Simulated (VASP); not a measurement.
A run of VASP 6.6.1 is set up as follows.

File INCAR:

```
  PREC = Accurate
  ENCUT = 520
  EDIFF = 1E-6
  ISMEAR = 0
  SIGMA = 0.05
  LREAL = False
  LASPH = True
  NELM = 150
  ALGO = Normal
  ISIF = 2
  LWAVE = False
  LCHARG = True
  ISPIN = 2
  MAGMOM = 3 4 0 0 0
  LORBIT = 11
  LMAXMIX = 6
  GGA = CA
  LELF = True
  LVHAR = True
  NBANDS = 32
```

The input KPOINTS:

```
Automatic mesh
0
Gamma
  5 5 5
```

Contents of POSCAR:

```
NdCoO3
1.0
    3.7699968800      0.0000000000      0.0000000000
    0.0000000000      3.7699968800      0.0000000000
    0.0000000000      0.0000000000      3.7699968800
Nd Co O
1 1 3
Direct
    0.0000000000      0.0000000000      0.0000000000
    0.5000000000      0.5000000000      0.5000000000
    0.0000000000      0.5000000000      0.5000000000
    0.5000000000      0.5000000000      0.0000000000
    0.5000000000      0.0000000000      0.5000000000
```

Potentials or basis: VASP PAW PBE potentials, release 64 (Nd, Co, O).

The run is started by

```console
$ cat potpaw_PBE.64/Nd/POTCAR potpaw_PBE.64/Co/POTCAR potpaw_PBE.64/O/POTCAR > POTCAR
$ mpirun -np 1 vasp_std > vasp.out
```

Task: Predict the net moment.

Result: 3.87 μB per cell.

Task: Predict the site moments.

Result: Nd +2.87; Co +0.81; O -0.03 μB.

Caveat: the magnetic or orbital state may not be the lowest; a cell with one magnetic atom can't hold antiferromagnetic order, which such compounds often take. The state reached can hang on the start; a lower one may exist.

Time and hardware: the LDA single point behind this (5 atoms in its input) took 77 s of wall time on one MPI rank of Intel Xeon Platinum 8559C (Emerald Rapids). The host was shared, so the time is rough.
